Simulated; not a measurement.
Calculated with an electronic-structure code: La$_{2}$TeO$_{2}$, single run

The input file (plane waves):

```yaml
crystal:
  lattice:
    - [0.0, 4.132013, 0.0]
    - [4.132013, 0.0, 0.0]
    - [2.066007, 2.066007, -6.532293]
  atoms:
    - { symbol: Te, position: [0.0, 0.0, 0.0] }
    - { symbol: O, position: [0.25, 0.75, 0.5] }
    - { symbol: O, position: [0.75, 0.25, 0.5] }
    - { symbol: La, position: [0.33894, 0.33894, 0.32212] }
    - { symbol: La, position: [0.66106, 0.66106, 0.67788] }
  symmetry: { tolerance: 0.0003 }
kpoints:
  mp_grid: { grid: [5, 5, 5], shift: [0, 0, 0] }
magnetization:
  spin_polarized: false
scf:
  occupations: { method: methfessel_paxton, width: 0.0653 }
  max_iter: 80
hamiltonian:
  pseudopotentials: { kind: paw }
  xc: lda+u
basis:
  ecutwfc: 420
output:
  forces: true
  stress: true
  eigenvalues: true
```

Run with:

```bash
dft run input.yaml --threads 1 --pin off --max-ram 2560MiB --backend cpu --events-out ev --progress --plain --runs-dir out
```

Origin of the cell: a known structure type with other elements, at an estimated volume, so it need not be a known compound.

Output:

```
Error: YAML parse error: error: line 22 column 7: hamiltonian.xc: unknown variant `lda+u`, expected one of `lda`, `lda-pw`, `pw92`, `pbe`, `pbesol`, `rpbe`, `revpbe`, `blyp`, `pbe0`, `revpbe0`, `b3lyp`, `b3lyp5`, `hse06`, `wpbeh`, `hiss`, `lc_wpbe`, `cam_b3lyp`, `hf`, `r2scan`, `r2scanh`, `r2scan0`, `r2scan50`
  --> <input>:22:7
   |
20 | hamiltonian:
21 |   pseudopotentials: { kind: paw }
22 |   xc: lda+u
   |       ^ hamiltonian.xc: unknown variant `lda+u`, expected one of `lda`, `lda-pw`, `pw92`, `pbe`, `pbesol`, `rpbe`, `revpbe`, `blyp`, `pbe0`, `revpbe0`, `b3lyp`, `b3lyp5`, `hse06`, `wpbeh`, `hiss`, `lc_wpbe`, `cam_b3lyp`, `hf`, `r2scan`, `r2scanh`, `r2scan0`, `r2scan50`
23 | basis:
24 |   ecutwfc: 420
   |
```

**Question.** What is wrong with this input?

**Answer.** It holds an unknown functional: `hamiltonian.xc` typed as lda+u. The program refused the input.

The run behind this (5 atoms in its input) lasted 0.01 s of wall time on one thread of Intel Xeon Platinum 8375C (Ice Lake). The host was shared, and the program was a development build.
